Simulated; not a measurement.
The guess for Cd₂TeSe was made by a generator: random cell by space group and Wyckoff sites (P6mm, No. 183). The dimensions are guesses.

```cif
data_structure
_symmetry_space_group_name_H-M 'P 1'
_symmetry_Int_Tables_number 1
_cell_length_a 4.1886
_cell_length_b 4.1886
_cell_length_c 10.5966
_cell_angle_alpha 90.000
_cell_angle_beta 90.000
_cell_angle_gamma 120.000
_cell_volume 161.00
loop_
_atom_site_label
_atom_site_type_symbol
_atom_site_fract_x
_atom_site_fract_y
_atom_site_fract_z
_atom_site_occupancy
Cd1 Cd 0.33333 0.66667 0.81355 1
Cd2 Cd 0.66667 0.33333 0.81355 1
Te1 Te 0.00000 0.00000 0.33359 1
Se1 Se 0.00000 0.00000 0.59364 1
```

Theory: DFT PBE, scalar-relativistic, plane waves, PAW. Cutoff 420 eV, Gaussian smearing, Γ-centred meshes. Cell and atoms relax first on a coarse mesh and then on a finer one. In between, the cell is made exact in the group found at 0.06 Å. In metals the finer mesh still leaves noise of several meV/atom or more. The steps can't lower the symmetry of their start. No spin polarisation.

A guess keeps its type if space group and coordination stay and the shape of the cell changes little (axis ratios within about 15 %, angles within 6°); the volume may change.

Problem. Will the relaxed cell still be of the starting type?

Solution. It doesn't keep its type. The symmetry stays P6mm (No. 183). The volume per atom shrinks by 20.5 %, from 40.2 to 32.0 Å³. The shortest distance goes from 2.42 Å (Cd–Cd) to 2.65 Å (Te–Se). The ratio c/a of the conventional cell changes by a factor of 0.49. Counting neighbours within 15 % of an atom's shortest distance, the start has Cd 3, Se 1, Te 1 and the end Cd 6, Se 1, Te 1. In detail, at the end Cd is surrounded by 3 Cd at 2.85 Å, 3 Se at 3.27 Å and 3 Te at 3.38 Å; Te is surrounded by 1 Se at 2.65 Å, 6 Cd at 3.38 Å and 1 Se at 3.41 Å; Se has 1 Te at 2.65 Å, 6 Cd at 3.27 Å and 1 Te at 3.41 Å.

```cif
data_structure
_symmetry_space_group_name_H-M 'P6mm'
_symmetry_Int_Tables_number 183
_cell_length_a 4.9359
_cell_length_b 4.9359
_cell_length_c 6.0674
_cell_angle_alpha 90.000
_cell_angle_beta 90.000
_cell_angle_gamma 120.000
_cell_volume 128.02
loop_
_atom_site_label
_atom_site_type_symbol
_atom_site_symmetry_multiplicity
_atom_site_Wyckoff_symbol
_atom_site_fract_x
_atom_site_fract_y
_atom_site_fract_z
_atom_site_occupancy
Cd1 Cd 2 b 0.33333 0.66667 0.88022 1
Te1 Te 1 a 0.00000 0.00000 0.17830 1
Se1 Se 1 a 0.00000 0.00000 0.61559 1
```

The last run used a 12×12×8 mesh (in the run's order of axes) for its 4-atom cell and Gaussian smearing of 0.10 eV. Spin–orbit coupling, which can matter for Te, is left out. A structure relaxed within its symmetry needn't be a true minimum.

Wall-clock times with 4 atoms in the input, where recorded: PBE single point, 5.7 s; PBE cell relaxation (3 runs), 34 s to 2.3 min each. They ran on one thread of Intel Xeon Platinum 8488C (Sapphire Rapids). Launch command: `dft run input.yaml --threads 1 --pin off --max-ram 2560MiB --backend cpu --events-out ev --progress --plain --runs-dir out`. The times give a sense of scale, and aren't a controlled comparison. The hosts were shared, and the program was a development build.
